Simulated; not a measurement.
# Mg started on a Ga site and a Ga vacancy, 9.80 Å apart on the ideal sites in zincblende GaAs, 63 atoms, charge +1

The calculation used an electronic-structure code, DFT, PBEsol, PAW, plane waves.

Command:

```sh
dft run in.yaml --threads 8 --pin off --max-ram 118750MiB --runs-dir r --events-out ev --progress --plain --backend cuda --devices 0, --max-vram 170GiB
```

The input less its lattice and atoms (starting moments on atoms near the defect: 1 μB in all):

```yaml
crystal:
  symmetry: { detect: false }
kpoints:
  mp_grid: { grid: [1, 1, 1], shift: [0.25, 0.25, 0.25] }
hamiltonian:
  xc: pbesol
total_charge: 1
magnetization:
  spin_polarized: true
scf:
  occupations: { method: fermi_dirac, width: 0.01 }
relax:
  f_tol: 0.03
  max_steps: 80
  escape_saddle: false
  adjacent_minimum: "off"
output:
  forces: true
  eigenvalues: true
  populations: true
  charged_corrections: { epsilon: 12.9 }
```

Start:

```
Ga Mg As
1.0
    11.32000    0.00000    0.00000
     0.00000   11.32000    0.00000
     0.00000    0.00000   11.32000
Ga Mg As
30 1 32
Direct
  0.99918 0.00073 0.50106
  0.00287 0.50021 0.00094
  0.00189 0.50295 0.49930
  0.50174 0.99799 0.00153
  0.50124 0.00119 0.50038
  0.50092 0.49862 0.00239
  0.24691 0.24808 0.00208
  0.25075 0.24912 0.50299
  0.24935 0.74718 0.00008
  0.24935 0.74941 0.49967
  0.74968 0.24860 0.00184
  0.75193 0.25064 0.50124
  0.74748 0.75197 0.00036
  0.74922 0.74832 0.50014
  0.24914 0.00037 0.24894
  0.25219 0.99734 0.74730
  0.25287 0.50154 0.24755
  0.25094 0.49837 0.74932
  0.74786 0.99709 0.25053
  0.74753 0.00080 0.75174
  0.75287 0.50004 0.24770
  0.75163 0.49991 0.75014
  0.99821 0.24816 0.25199
  0.99959 0.24922 0.75035
  0.00083 0.75052 0.24724
  0.00366 0.75104 0.74966
  0.50056 0.25154 0.25193
  0.49865 0.24975 0.75241
  0.50127 0.75274 0.24980
  0.50190 0.75252 0.74955
  0.50196 0.49930 0.50189
  0.12206 0.12987 0.12801
  0.12245 0.12576 0.62791
  0.12412 0.62519 0.12403
  0.12403 0.62492 0.62648
  0.62636 0.12448 0.12335
  0.62350 0.12485 0.62458
  0.62881 0.62485 0.12275
  0.62837 0.62674 0.62647
  0.37772 0.37424 0.12697
  0.37457 0.37570 0.62453
  0.37488 0.87744 0.12425
  0.37746 0.87559 0.62464
  0.87782 0.37672 0.12784
  0.87405 0.37192 0.62612
  0.87547 0.87275 0.12621
  0.87708 0.87552 0.62744
  0.37394 0.12140 0.37861
  0.37450 0.12508 0.87549
  0.37365 0.62469 0.37521
  0.37639 0.61963 0.87260
  0.87708 0.12454 0.37397
  0.87230 0.12551 0.87490
  0.87364 0.62548 0.37608
  0.87295 0.62351 0.87669
  0.12599 0.37864 0.37162
  0.12746 0.37634 0.87596
  0.12575 0.87425 0.37368
  0.12842 0.87593 0.87639
  0.62296 0.37658 0.37428
  0.62719 0.37519 0.87734
  0.62084 0.87663 0.37494
  0.62599 0.87291 0.87691
```

Steps:

| step | energy less the first (eV) | largest force component (eV/Å) |
| --- | --- | --- |
| start | 0.000 | 0.984 |
| 1 | -0.709 | 0.366 |
| 2 | -0.940 | 0.341 |
| 3 | -1.030 | 0.089 |
| 4 | -1.040 | 0.034 |
| 5 | -1.041 | 0.006 |

A structure on the way, about -0.94 eV from the start:

```
Ga Mg As
1.0
    11.32000    0.00000    0.00000
     0.00000   11.32000    0.00000
     0.00000    0.00000   11.32000
Ga Mg As
30 1 32
Direct
  0.99963 0.99990 0.50140
  0.00028 0.50100 0.00002
  0.00311 0.50010 0.49931
  0.50040 0.99985 0.00080
  0.50046 0.00249 0.50034
  0.50030 0.50005 0.00242
  0.24423 0.24405 0.00580
  0.24948 0.24890 0.50215
  0.24575 0.75417 0.99848
  0.24861 0.75213 0.49817
  0.75414 0.24642 0.99985
  0.75284 0.24901 0.49975
  0.75493 0.75466 0.00403
  0.75256 0.75146 0.50447
  0.24467 0.00478 0.24486
  0.24668 0.99796 0.75470
  0.24978 0.50084 0.24968
  0.24926 0.49828 0.75304
  0.75421 0.99877 0.24693
  0.75616 0.00379 0.75612
  0.75318 0.49852 0.24835
  0.75302 0.50404 0.75238
  0.00401 0.24436 0.24578
  0.00027 0.24655 0.75420
  0.99911 0.75521 0.24610
  0.00403 0.75463 0.75464
  0.50197 0.24932 0.24981
  0.49848 0.24812 0.75380
  0.49854 0.75237 0.24960
  0.50406 0.75203 0.75205
  0.50067 0.49831 0.49971
  0.10811 0.10938 0.10966
  0.12421 0.12284 0.62576
  0.12404 0.62539 0.12428
  0.12583 0.62548 0.62591
  0.62538 0.12337 0.12438
  0.62645 0.12529 0.62699
  0.62568 0.62622 0.12601
  0.62876 0.62822 0.62906
  0.37379 0.37314 0.12414
  0.36989 0.36882 0.63110
  0.37231 0.87635 0.12388
  0.37451 0.87360 0.62578
  0.87731 0.37258 0.12329
  0.87519 0.37496 0.62626
  0.88542 0.88628 0.11439
  0.87608 0.87611 0.62687
  0.37358 0.12472 0.37318
  0.37237 0.12308 0.87784
  0.36997 0.63018 0.36978
  0.37502 0.62646 0.87423
  0.87638 0.12345 0.37359
  0.88739 0.11522 0.88701
  0.87452 0.62617 0.37433
  0.87722 0.62728 0.87650
  0.12489 0.37236 0.37390
  0.12388 0.37262 0.87749
  0.12324 0.87759 0.37330
  0.11348 0.88511 0.88530
  0.63220 0.36900 0.36917
  0.62652 0.37441 0.87404
  0.62663 0.87362 0.37536
  0.62686 0.87675 0.87675
```

End:

```xyz
63
Lattice="11.3200 0.0000 0.0000 0.0000 11.3200 0.0000 0.0000 0.0000 11.3200" Properties=species:S:1:pos:R:3 pbc="T T T"
Ga    0.0014   11.3164    5.6744
Ga    0.0027    5.6685    0.0043
Ga    0.0274    5.6536    5.6602
Ga    5.6740   11.3167    0.0023
Ga    5.6595    0.0243    5.6606
Ga    5.6592    5.6542    0.0289
Ga    2.7291    2.7225    0.1164
Ga    2.8251    2.8211    5.6805
Ga    2.8028    8.5412   11.3160
Ga    2.8315    8.5233    5.6503
Ga    8.5438    2.7997    0.0003
Ga    8.5266    2.8264    5.6514
Ga    8.5565    8.5500    0.0703
Ga    8.5160    8.5134    5.7175
Ga    2.7271    0.1091    2.7284
Ga    2.8042   11.3142    8.5440
Ga    2.8256    5.6750    2.8271
Ga    2.8334    5.6461    8.5261
Ga    8.5434   11.3130    2.8053
Ga    8.5568    0.0580    8.5586
Ga    8.5249    5.6457    2.8353
Ga    8.5167    5.7111    8.5177
Ga    0.1151    2.7214    2.7297
Ga   11.3191    2.7997    8.5450
Ga   11.3151    8.5404    2.8041
Ga    0.0680    8.5496    8.5573
Ga    5.6790    2.8205    2.8265
Ga    5.6506    2.8271    8.5275
Ga    5.6477    8.5225    2.8324
Ga    5.7167    8.5124    8.5176
Mg    5.6508    5.6475    5.6517
As    1.0949    1.0931    1.0948
As    1.4006    1.3968    7.0879
As    1.4008    7.0846    1.4016
As    1.4253    7.0811    7.0858
As    7.0872    1.3963    1.4021
As    7.0869    1.4195    7.0876
As    7.0849    7.0812    1.4270
As    7.1084    7.1040    7.1092
As    4.2113    4.2080    1.4053
As    4.1849    4.1789    7.1376
As    4.2213    9.9390    1.4102
As    4.2460    9.8980    7.0958
As    9.9419    4.2181    1.4135
As    9.9020    4.2408    7.0970
As   10.0424   10.0413    1.3070
As    9.9238    9.9182    7.1082
As    4.2103    1.4003    4.2117
As    4.2227    1.4067    9.9424
As    4.1835    7.1340    4.1855
As    4.2467    7.0906    9.9029
As    9.9418    1.4061    4.2233
As   10.0436    1.3027   10.0448
As    9.9014    7.0906    4.2481
As    9.9221    7.1030    9.9239
As    1.4034    4.2076    4.2116
As    1.4121    4.2183    9.9428
As    1.4094    9.9383    4.2221
As    1.3060   10.0414   10.0421
As    7.1363    4.1785    4.1862
As    7.0959    4.2413    9.9033
As    7.0938    9.8979    4.2463
As    7.1072    9.9175    9.9247
```

Self-consistency was reached.

Time: 7.8 s of wall time on one NVIDIA GB200 with 8 processor threads, on a host shared with other runs; peak host memory 2.2 GiB.

(1) How much energy did the relaxation gain, and which atom moved most?

The moment started at 1 μB and ended at 0.9 μB; no other spin state is shown. The one k point has no symmetry partners, which can distort the end along one axis.

Answers

(1) 1.04 eV in 5 steps, from a start with small random displacements; atom 32 (As) moved 0.59 Å, the median atom 0.04 Å (drift of the whole cell removed).
